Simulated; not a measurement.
# Stability checks on a candidate for Pd₃PtS₈

The structure comes from a generated guess, relaxed at this level; another structure or a mixture of phases may lie lower.

These are results of DFT PBE, scalar-relativistic, plane waves, PAW, not measurements. Settings of the last relaxation (12-atom cell): 420 eV, 6×6×4 k points, Gaussian smearing of 0.02 eV, no spin polarisation.

```
CELL_PARAMETERS angstrom
5.48609 0.00000 0.00000
-0.00330 5.57723 0.00000
-0.06027 -0.06572 9.03915
ATOMIC_POSITIONS crystal
Pd 0.00000 0.50000 0.50000
Pd 0.50000 0.50000 0.00000
Pd 0.00000 0.00000 0.00000
Pt 0.50000 0.00000 0.50000
S 0.60586 0.11220 0.06980
S 0.10432 0.38781 0.93015
S 0.39427 0.61300 0.42977
S 0.89254 0.88903 0.56954
S 0.10746 0.11097 0.43046
S 0.60573 0.38700 0.57023
S 0.89568 0.61219 0.06985
S 0.39414 0.88780 0.93020
```

Energies over the elements count from the elements' standard structures at the same level, with no fitted energy shifts.

Task: These tests were run: energy against the elements; random kick, then relaxation without symmetry; phonons at Γ. What do they show?

Result:

| test | result |
| --- | --- |
| energy against the elements | −0.299 eV/atom |
| random kick, then relaxation without symmetry | returns |
| phonons at Γ | lowest optical mode 10 cm⁻¹ |

It fails none of these tests. Other phases of the system weren't compared here, so this isn't yet thermodynamic stability. Phonons away from Γ weren't computed.

No dispersion correction is applied, so the spacing and binding between layers, chains or molecules are poorly described. These runs have no spin–orbit coupling, which can matter for Pt. The reference form of S is held partly by dispersion forces, which this level lacks. The kick test ran on a coarse mesh. The run for the phonons used a 6×6×4 k mesh.

Wall time of the runs, where recorded: PBE single point (12 atoms), 14 s; PBE cell relaxation (2 runs, 12 atoms), 77 s to 5.3 min each; PBE phonon run, 49 min. They ran on 4 threads of Intel Xeon at 2.5 GHz (Skylake/Cascade Lake). Launch command: `dft run input.yaml --threads 4 --pin off --max-ram 8192MiB --backend cpu --events-out ev --progress --plain --runs-dir out`. This isn't a like-for-like benchmark. The hosts were shared, so the times are rough. The program was a development build.
